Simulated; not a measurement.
## Be started in the widest void in cubic perovskite BaZrO3, 41 atoms, charge +2

All numbers come from an electronic-structure code (PAW, plane waves, no spin–orbit coupling) at the single k point (¼, ¼, ¼) without its symmetry partners. The atoms were relaxed with PBEsol in a fixed cell; other functionals are single points on those atoms unless said otherwise. The valence top and gap of the host come from its small cell on a dense mesh, with the band extrema sought between the mesh points, lined up by the mean potential, PBEsol gap 3.17 eV, HSE06 gap 4.74 eV. The charge correction uses an assumed dielectric constant of 40.

Cell: a = 8.362 Å, b = 8.362 Å, c = 8.362 Å, α = 90.00°, β = 90.00°, γ = 90.00°.

Nearest atoms after relaxation, from the placed atom (for vacancies from the middle of the vacant sites): O at 1.54 Å, O at 1.55 Å, O at 1.55 Å, Ba at 2.58 Å, Ba at 2.58 Å, Zr at 2.62 Å, Zr at 2.62 Å, O at 3.18 Å.

Chemical potentials μ are those of reference phases of the elements at zero temperature by the same functional (the usual solids, diamond for C, grey Sn, and the molecules H2, N2, O2, F2, Cl2, Br2 and S8).

```csv
functional,E(defect) − E(host) − Σ nμ + q·E_VBM (eV),monopole (eV),alignment (eV),formation energy at E_F = VBM (eV),moment (μB),"wall time, shared host"
PBEsol,-4.45,0.24,-0.25,-4.46,0 (no spin),57 s on 7 threads of Neoverse-V2 (relaxation)
HSE06,-6.27,0.24,-0.24,-6.27,0 (no spin),110 s on 7 threads of Neoverse-V2
```

**Question.** How does the monopole term follow by hand for this cubic cell?

**Answer.** q²·α·e²/(4πε₀)/(2εL) with the Madelung constant α = 2.837 and e²/4πε₀ = 14.40 eV·Å: 4 × 2.837 × 14.40 / (2 × 40 × 8.362) = 0.24 eV.

HSE06 one-electron levels near the gap (the ten most localised at most), from the host's valence top, not corrected for the charge's images:

```tsv
level (eV)	spin	filling	atoms sharing it	element of the atom with most weight
-0.20	both	2.00	18.5	spread
-0.18	both	2.00	18.0	spread
-0.10	both	2.00	17.0	spread
-0.06	both	2.00	13.8	spread
0.01	both	2.00	10.7	O
```

All elements are taken at their own reference at once; growth conditions shift these energies, within the limits that competing phases set.

The ideal cubic host may itself distort, and that gain is in these energies.

One k point and a cell of this size can leave errors of several tenths of an eV in such numbers.
